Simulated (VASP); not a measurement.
Here is a VASP 6.6.1 calculation.

File INCAR:

```
SYSTEM = TaS2
PREC = Accurate ; ENCUT = 600
EDIFF = 1E-7 ; ISMEAR = 0
SIGMA = 0.08 ; LREAL = .False.
LASPH = .True. ; NELM = 120
ALGO = Normal ; ISIF = 3
LWAVE = .False. ; LCHARG = .False.
GGA = PE ; IVDW = 12
IBRION = 2 ; NSW = 60
EDIFFG = -0.005 ; LATTICE_CONSTRAINTS = .TRUE. .TRUE. .FALSE.
KPAR = 4
```

The input KPOINTS:

```
regular mesh
0
Gamma
  12 12 1
  0 0 0
```

POSCAR

```
TaS2
1.0
    3.3200000000      0.0000000000      0.0000000000
   -1.6600000000      2.8752043400      0.0000000000
    0.0000000000      0.0000000000     19.1200000000
S Ta
2 1
Direct
    0.6666670000      0.3333330000      0.4184100400
    0.6666670000      0.3333330000      0.5815899600
    0.3333330000      0.6666670000      0.5000000000
```

Potentials or basis: VASP PAW PBE potentials, release 64 (S, Ta_pv).

Launch:

```sh
$ cat potpaw_PBE.64/S/POTCAR potpaw_PBE.64/Ta_pv/POTCAR > POTCAR
$ mpirun -np 4 vasp_std > vasp.out
```

Estimate the band gap on the k mesh.

none (metal or under the smearing width).

Estimate the relaxed volume.

60.52 Å³/atom.

Step by step:
| step | energy change (eV) | largest force (eV/Å) | pressure (GPa) | volume (Å³) |
| --- | --- | --- | --- | --- |
| 1 | 0.0000 | 0.0882 | -0.02 | 182.51 |
| 2 | -0.0009 | 0.0613 | 0.09 | 181.56 |
| 3 | -0.0009 | 0.0573 | 0.10 | 181.42 |
| 4 | -0.0010 | 0.0324 | -0.07 | 181.62 |
| 5 | -0.0011 | 0.0012 | 0.00 | 181.55 |

The run has no spin-orbit coupling, so splittings on Ta are missing.

Timing: the PBE+D3(BJ) cell relaxation behind this (3 atoms in its input) took 2.1 min of wall time on 4 MPI ranks of Intel Xeon Platinum 8375C (Ice Lake). The host was shared, so the time is rough.
